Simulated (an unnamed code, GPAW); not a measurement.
# Ga₂AsP with GLLB-SC from a Python script

These are simulated results from GPAW 26.7.0, not measurements. The cell was built from a prototype and was relaxed with r2SCAN in plane waves (unnamed code). It may be hypothetical. All runs are without spin polarisation.

Space group P-4m2 (No. 115), tetragonal; conventional cell a = 3.931 Å, c = 5.553 Å, 21.46 Å³ an atom. P has 4 Ga at 2.38 Å; Ga has 2 P at 2.38 Å and 2 As at 2.43 Å; As has 4 Ga at 2.43 Å.

GLLB-SC is a model potential. Its fundamental gap is the Kohn-Sham gap plus a derivative discontinuity, which the script evaluates at the band edges among the listed k points. Its total energy isn't variational and serves nothing here.

The script, run.py:

```python
import json
from ase import Atoms
from gpaw import GPAW, PW, FermiDirac

atoms = Atoms(['P', 'Ga', 'As', 'Ga'],
              cell=[[3.931328, 0.0, 0.0], [0.0, 3.931328, 0.0], [0.0, 0.0, 5.553181]],
              scaled_positions=[[-0.0, 0.0, -0.0], [-0.0, 0.5, 0.758525], [0.5, 0.5, 0.5], [0.5, 0.0, 0.241475]],
              pbc=True)
calc = GPAW(mode=PW(400), xc='GLLBSC', kpts={'size': (4, 4, 4), 'gamma': True},
            occupations=FermiDirac(0.02), maxiter=100, legacy_gpaw=True, txt='gpaw.txt')
atoms.calc = calc
res = {'energy': atoms.get_potential_energy(force_consistent=True)}
res['electrons'] = calc.get_number_of_electrons()
res['k'] = calc.get_ibz_k_points().tolist()
res['levels'] = [calc.get_eigenvalues(kpt=i).tolist() for i in range(len(res['k']))]
points = [[0.0, 0.0, 0.0], [0.0, 0.5, 0.0], [0.5, 0.5, 0.0], [0.0, 0.0, 0.5], [0.0, 0.5, 0.5], [0.5, 0.5, 0.5]]
bands = calc.fixed_density(kpts=points, symmetry='off', nbands=round(res['electrons']) // 2 + 6, convergence={'bands': -2}, txt='bands.txt')
res['points'] = [bands.get_eigenvalues(kpt=i).tolist() for i in range(len(points))]
homo, lumo = bands.get_homo_lumo()
potential = calc.hamiltonian.xc.response.calculate_discontinuity_potential(homo, lumo)
res['discontinuity'] = bands.hamiltonian.xc.response.calculate_discontinuity(potential)
json.dump(res, open('results.json', 'w'))
print('free energy (eV):', round(res['energy'], 5))
```

Command: `python run.py`.

The log gpaw.txt, trimmed of paths, versions and times, then the last line on the terminal. An iter line gives the energy in eV and the logarithms of the changes of orbitals (plane waves alone) and density (c: converged):

```
___ ___ ___ _ _ _
 |   |   |_  | | | |

 | | | | | . | | | |

 |__ |  _|___|_____|  26.7.0
 |___|_|

Input parameters:
  kpts: {gamma: True,
         size: (4, 4, 4)}
  maxiter: 100
  mode: {ecut: 400.0,
         name: pw}
  occupations: {fixmagmom: False,
                name: fermi-dirac,
                width: 0.02}
  xc: GLLBSC

System changes: positions, numbers, cell, pbc, initial_charges, initial_magmoms

Initialize ...

species:
  P:
    name:    Phosphorus
    Z:       15.0
    valence: 5
    core:    10
    charge:  0.0  # [|e|]
    compensation charges:
      type: gauss
      rc: 0.30  # [Å]
      lmax: 2
    cutoffs:
      filter: 1.69  # [Å]
      core: 1.81  # [Å]
    projectors
    | kind |    occ | energy [eV] | rcut [Å] |

    |------|--------|-------------|----------|

    |   3s |  2.000 |     -16.108 |    0.953 |

    |   3p |  3.000 |      -7.835 |    0.953 |

    |    s |        |      11.103 |    0.953 |

    |    p |        |      19.376 |    0.953 |

    |    d |        |       0.000 |    0.953 |

    Using partial waves for P as LCAO basis

  Ga:
    name:    Gallium
    Z:       31.0
    valence: 3
    core:    28
    charge:  0.0  # [|e|]
    compensation charges:
      type: gauss
      rc: 0.37  # [Å]
      lmax: 2
    cutoffs:
      filter: 2.06  # [Å]
      core: 4.02  # [Å]
    projectors
    | kind |    occ | energy [eV] | rcut [Å] |

    |------|--------|-------------|----------|

    |   4s |  2.000 |      -9.380 |    1.164 |

    |   4p |  1.000 |      -3.146 |    1.164 |

    |    s |        |      17.831 |    1.164 |

    |    p |        |      24.065 |    1.164 |

    |    d |        |       0.000 |    1.164 |

    Using partial waves for Ga as LCAO basis

  As:
    name:    Arsenic
    Z:       33.0
    valence: 5
    core:    28
    charge:  0.0  # [|e|]
    compensation charges:
      type: gauss
      rc: 0.33  # [Å]
      lmax: 2
    cutoffs:
      filter: 1.87  # [Å]
      core: 2.96  # [Å]
    projectors
    | kind |    occ | energy [eV] | rcut [Å] |

    |------|--------|-------------|----------|

    |   4s |  2.000 |     -16.478 |    1.058 |

    |   4p |  3.000 |      -7.456 |    1.058 |

    |    s |        |      10.734 |    1.058 |

    |    p |        |      19.755 |    1.058 |

    |    d |        |       0.000 |    1.058 |

    Using partial waves for As as LCAO basis

Reference energy: -176432.709540  # eV

Spin-paired calculation

Convergence criteria:
 Maximum [total energy] change in last 3 cyles: 0.0005 eV / valence electron
 Maximum integral of absolute [dens]ity change: 0.0001 electrons / valence electron
 Maximum integral of absolute [eigenst]ate change: 4e-08 eV^2 / valence electron
 Maximum number of scf [iter]ations: 100
 (Square brackets indicate name in SCF output, whereas a 'c' in
 the SCF output indicates the quantity has converged.)

Symmetries present (total): 8

  ( 1  0  0)  ( 1  0  0)  ( 0  1  0)  ( 0  1  0)  ( 0 -1  0)  ( 0 -1  0)
  ( 0  1  0)  ( 0 -1  0)  ( 1  0  0)  (-1  0  0)  ( 1  0  0)  (-1  0  0)
  ( 0  0  1)  ( 0  0  1)  ( 0  0 -1)  ( 0  0 -1)  ( 0  0 -1)  ( 0  0 -1)

  (-1  0  0)  (-1  0  0)
  ( 0  1  0)  ( 0 -1  0)
  ( 0  0  1)  ( 0  0  1)

64 k-points: 4 x 4 x 4 Monkhorst-Pack grid + [1/8,1/8,1/8]
18 k-points in the irreducible part of the Brillouin zone
       k-points in crystal coordinates                weights
   0:     0.00000000    0.00000000    0.00000000          1/64
   1:     0.00000000    0.00000000    0.25000000          2/64
   2:     0.00000000    0.00000000    0.50000000          1/64
   3:     0.25000000    0.00000000    0.00000000          4/64
   4:     0.25000000    0.00000000    0.25000000          8/64
   5:     0.25000000    0.00000000    0.50000000          4/64
   6:     0.25000000    0.25000000    0.00000000          4/64
   7:     0.25000000    0.25000000    0.25000000          8/64
   8:     0.25000000    0.25000000    0.50000000          4/64
   9:     0.50000000    0.00000000    0.00000000          2/64
          ...
  17:     0.50000000    0.50000000    0.50000000          1/64

Wave functions: Plane wave expansion
  Cutoff energy: 400.000 eV
  Number of coefficients (min, max): 1538, 1580
  Pulay-stress correction: 0.000000 eV/Ang^3 (de/decut=0.000000)
  Using FFTW library
  ScaLapack parameters: grid=1x1, blocksize=None
  Wavefunction extrapolation:
    Improved wavefunction reuse through dual PAW basis

Occupation numbers: Fermi-Dirac:
  width: 0.0200  # eV

Eigensolver
   Davidson(niter=2)

Densities:
  Coarse grid: 20*20*27 grid
  Fine grid: 40*40*54 grid
  Total Charge: 0.000000

Density mixing:
  Method: separate
  Backend: msr1
  Linear mixing parameter: 0.05
  old densities: 10
  Width of damping distribution: 1.1
  Damping of long wavelength oscillations: 20

Hamiltonian:
  XC and Coulomb potentials evaluated on a 40*40*54 grid
  Using the GLLBSC Exchange-Correlation functional
  External potential:
    NoExternalPotential

XC parameters: GLLBSC functional being used consists of
  -----------------------------------------------------------------------
  | Weight | Module     | Description                                   |

  -----------------------------------------------------------------------
  |  1.000 | SCREENING  | GGA_X_PBE_SOL with 2 nearest neighbor stencil |

  |  1.000 | RESPONSE   | eps=0.0500 eV                                 |

  |  1.000 | XC         | GGA_C_PBE_SOL with 2 nearest neighbor stencil |

  -----------------------------------------------------------------------

Total number of cores used: 1

Number of atoms: 4
Number of atomic orbitals: 16
Number of bands in calculation: 14
Number of valence electrons: 16
Bands to converge: occupied

... initialized

Initializing position-dependent things.

Density initialized from atomic densities
Creating initial wave functions:
  14 bands from LCAO basis set

   .---------.
  /|         |

 * |         |

 |Ga         |

 | |         |

 | |   As    |

 | |         |

 | .--Ga-----.
 |/         /
 P---------*
Positions:
   0 P      0.000000    0.000000    0.000000    ( 0.0000,  0.0000,  0.0000)
   1 Ga     0.000000    1.965664    4.212227    ( 0.0000,  0.0000,  0.0000)
   2 As     1.965664    1.965664    2.776591    ( 0.0000,  0.0000,  0.0000)
   3 Ga     1.965664    0.000000    1.340954    ( 0.0000,  0.0000,  0.0000)

Unit cell:
           periodic     x           y           z      points  spacing
  1. axis:    yes    3.931328    0.000000    0.000000    20     0.1966
  2. axis:    yes    0.000000    3.931328    0.000000    20     0.1966
  3. axis:    yes    0.000000    0.000000    5.553181    27     0.2057

  Lengths:   3.931328   3.931328   5.553181
  Angles:   90.000000  90.000000  90.000000

Effective grid spacing dv^(1/3) = 0.1996

iter:   1   -17.852783
iter:   2   -18.659666   -1.22  -0.75
iter:   3   -18.011126   -1.37  -0.75
iter:   4   -18.212339   -1.93  -1.14
iter:   5   -18.297332   -2.95  -1.19
iter:   6   -18.399936   -3.46  -1.39
iter:   7   -18.375035   -3.80  -1.54
iter:   8   -18.383550   -2.95  -1.62
iter:   9   -18.375630   -4.35  -2.50
iter:  10   -18.364195   -5.05  -2.73
iter:  11   -18.361179   -5.61  -2.93
iter:  12   -18.361937c  -6.10  -3.40
iter:  13   -18.361687c  -6.96  -4.03c
iter:  14   -18.361787c  -7.33  -4.13c
iter:  15   -18.361658c  -8.11c -4.29c

Converged after 15 iterations.

Energy contributions relative to reference atoms: (reference = -176432.709540)

Kinetic:        +77.789856
Potential:      -69.164406
External:        +0.000000
XC:             -27.362793
Entropy (-ST):   -0.000000
Local:           +0.375685
SIC:             +0.000000
--------------------------
Free energy:    -18.361658
Extrapolated:   -18.361658

GLLBSC response reference energy: 4.21338 eV (from HOMO)

Showing only first 2 kpts
 Kpt  Band  Eigenvalues  Occupancy
  0     6      4.21341    2.00000
  0     7      4.21341    2.00000
  0     8      5.63562    0.00000
  0     9      5.98346    0.00000

  1     6      3.59983    2.00000
  1     7      3.59983    2.00000
  1     8      5.88741    0.00000
  1     9      6.70468    0.00000

Fermi level: 4.87269

Gap: 1.422 eV
Transition (v -> c):
  (s=0, k=0, n=7, [0.00, 0.00, 0.00]) -> (s=0, k=0, n=8, [0.00, 0.00, 0.00])
No difference between direct/indirect transitions

free energy (eV): -18.36166
```

The gap in the log is over the mesh alone; results.json adds the listed points. GLLB-SC gives a gap of 1.90 eV (1.422 eV Kohn-Sham over the listed points plus 0.479 eV discontinuity). On the same cell, plane-wave PBE (unnamed code, 6×6×6 k points and the special points) gives a gap of 1.08 eV and r2SCAN a gap of 1.56 eV; on shared hosts these took about 11 and 24 core-seconds on the 4-atom cell. Semilocal gaps usually lie below measured ones.

The runs are scalar-relativistic, without spin-orbit coupling.
